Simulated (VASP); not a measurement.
# Ba: spin susceptibility from a Zeeman field

Ba, Im-3m (no. 229), 1 atom in the cell. LDA, Zeeman field on the spins; PAW potentials Ba_sv (LDA set).

BEXT (eV): 0.005.

## Input

INCAR.step1:
```
PREC     = Accurate       # precision mode
ENCUT    = 600            # plane-wave cutoff, eV
EDIFF    = 1E-8           # SCF threshold, eV
NELM     = 200            # most SCF steps
ALGO     = Normal         # electronic algorithm
ISMEAR   = -5             # smearing method
SIGMA    = 0.1            # smearing width, eV
LREAL    = F              # projectors in reciprocal space
LASPH    = T              # aspherical terms in the spheres
LMAXMIX  = 4              # l up to which the mixer works
LORBIT   = 11             # projections on sites
LWAVE    = F              # write WAVECAR
LCHARG   = T              # write CHGCAR
GGA      = CA             # functional
VOSKOWN  = 1            
ISPIN    = 2              # spin polarisation
MAGMOM   = 1*0            # initial moments
NBANDS   = 12             # bands
```

INCAR.step2, as INCAR.step1 but for:
```
- LCHARG = T
+ LCHARG = F
+ BEXT = -0.005
+ ICHARG = 11
```

INCAR.step3, as INCAR.step2 but for:
```
- BEXT = -0.005
+ BEXT = 0.005
```

INCAR.step4, as INCAR.step3 but for:
```
- BEXT = 0.005
- ICHARG = 11
+ BEXT = -0.005
+ ICHARG = 1
```

INCAR.step5, as INCAR.step4 but for:
```
- BEXT = -0.005
+ BEXT = 0.005
```

KPOINTS:
```
Automatic mesh
0
Gamma
  23 23 23
  0 0 0
```

POSCAR:
```
Ba
1.0
   -2.5065000000      2.5065000000      2.5065000000
    2.5065000000     -2.5065000000      2.5065000000
    2.5065000000      2.5065000000     -2.5065000000
Ba
1
Direct
    0.0000000000      0.0000000000      0.0000000000
```

Commands (each step's output is kept before the next begins):
```
cat potpaw_LDA.64/Ba_sv/POTCAR > POTCAR
cp INCAR.step1 INCAR
mpirun -np 4 vasp_std > vasp.out
cp INCAR.step2 INCAR
mpirun -np 4 vasp_std > vasp.out
cp INCAR.step3 INCAR
mpirun -np 4 vasp_std > vasp.out
cp INCAR.step4 INCAR
mpirun -np 4 vasp_std > vasp.out
cp INCAR.step5 INCAR
mpirun -np 4 vasp_std > vasp.out
```

## Result

- Spin response (muB per atom per eV): 1.89
- Stoner enhancement: 1.57
- Spin susceptibility (1e-6 emu per mole of atoms): 61

Spin moment in the field:

| BEXT (eV) | Density fixed (muB) | Density relaxed (muB) |
|---|---|---|
| -0.005 | 0.0060 | 0.0094 |
| 0.005 | -0.0060 | -0.0094 |

BEXT raises the spin-up levels and lowers the spin-down ones by its value.

Limits: Spin-orbit coupling isn't included.

VASP 6.6.1 took 677 s on 4 cores (Intel Xeon Platinum 8259CL @ 2.50GHz (Skylake/Cascade Lake)), a shared host.
